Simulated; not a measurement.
Level of theory: DFT PBE, scalar-relativistic, plane waves, PAW. Settings: cutoff 420 eV, Γ-centred meshes spaced at most about 0.3 Å⁻¹, and about 0.25 Å⁻¹ or finer for metals (2π included), Gaussian smearing. No spin polarisation.

These are static total energies at zero pressure.

Two relaxed structures of BeGe:

A. Space group Fm-3m (No. 225), cubic, a = 4.853 Å. Be has 6 Ge at 2.43 Å; around Ge lie 6 Be at 2.43 Å.

B. Space group P6_3/mmc (No. 194), hexagonal, a = 3.789 Å, c = 4.447 Å. Around Be lie 2 Be at 2.22 Å and 6 Ge at 2.45 Å; Ge is surrounded by 6 Be at 2.45 Å.

Question: Which would you expect to be lower, and how large is the difference?

Answer: B is lower, by 271 meV/atom. A has the rock salt type, space group Fm-3m (No. 225), 14.3 Å³/atom and no gap on its mesh; B has the nickel arsenide type, space group P6_3/mmc (No. 194), 13.8 Å³/atom and no gap. The denser one is the lower, and pressure would at first widen the difference. Even the lower one lies +0.23 eV/atom against the reference forms of the elements (uncorrected), so neither is stable at this level. Both come from invented guesses.

Cells relaxed within their symmetry can be saddle points.
